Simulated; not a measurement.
These are results of DFT PBE, scalar-relativistic, plane waves, PAW, and for the lanthanide a 4f-in-core norm-conserving potential, in the program, not measurements. Settings: cutoff 690 eV, Γ-centred meshes spaced at most about 0.3 Å⁻¹, and about 0.25 Å⁻¹ or finer for metals (2π included), Gaussian smearing. No spin polarisation in the final relaxations.

These are static total energies at zero pressure. All come from trial cells, and lower structures may exist.

Question: Which of these relaxed structures of HoP is the lowest in energy?
A.

```xyz
2
Lattice="0.0000 2.8146 2.8146 2.8146 0.0000 2.8146 2.8146 2.8146 0.0000" Properties=species:S:1:pos:R:3 pbc="T T T"
Ho    2.8146    2.8146    2.8146
P     0.0000    0.0000    0.0000
```

B.

```xyz
2
Lattice="0.0000 3.1260 3.1260 3.1260 0.0000 3.1260 3.1260 3.1260 0.0000" Properties=species:S:1:pos:R:3 pbc="T T T"
Ho    0.0000    0.0000    0.0000
P     1.5630    1.5630    1.5630
```

C.

```xyz
2
Lattice="2.1190 -2.7863 0.0000 2.1190 2.7863 0.0000 0.0000 0.0000 3.6078" Properties=species:S:1:pos:R:3 pbc="T T T"
Ho    0.0000    0.0000    0.0000
P     2.1190    0.0000    1.8039
```

D.

```xyz
2
Lattice="3.4486 0.0000 0.0000 0.0000 3.4486 0.0000 0.0000 0.0000 3.4486" Properties=species:S:1:pos:R:3 pbc="T T T"
Ho    1.7243    1.7243    1.7243
P     0.0000    0.0000    0.0000
```

Answer: A. It has the rock salt type, space group Fm-3m (No. 225); the next, C, with space group Cmmm (No. 65), lies 0.48 eV/atom higher. Counting P atoms around Ho (those within 1.25 times the shortest such distance or 1.15 times the sum of covalent radii; a plus sign parts nearer from farther groups), the lowest has Ho 6 and the next has Ho 4+4.

With atoms moved at random, F-43m came back. Other cells relaxed within their symmetry can be saddle points. The part of the Crystallography Open Database at hand lists HoP in space group No. 225; sharing a group (Fm-3m) doesn't make a cell the listed structure. Some types were kept out of the candidates beforehand, so the set may lack a known form.

The lanthanide is trivalent by construction, without f bands, f moments or other valences.

Cost: 4 of the runs behind this (PBE cell relaxation; inputs of 2 atoms) took 33 s to 5 min of wall time each, on one thread of Arm Neoverse V2. Launch command: `dft run input.yaml --threads 1 --pin off --max-ram 2560MiB --backend cpu --events-out ev --progress --plain --runs-dir out`. The hosts were shared, so the times are rough. The program was a development build.
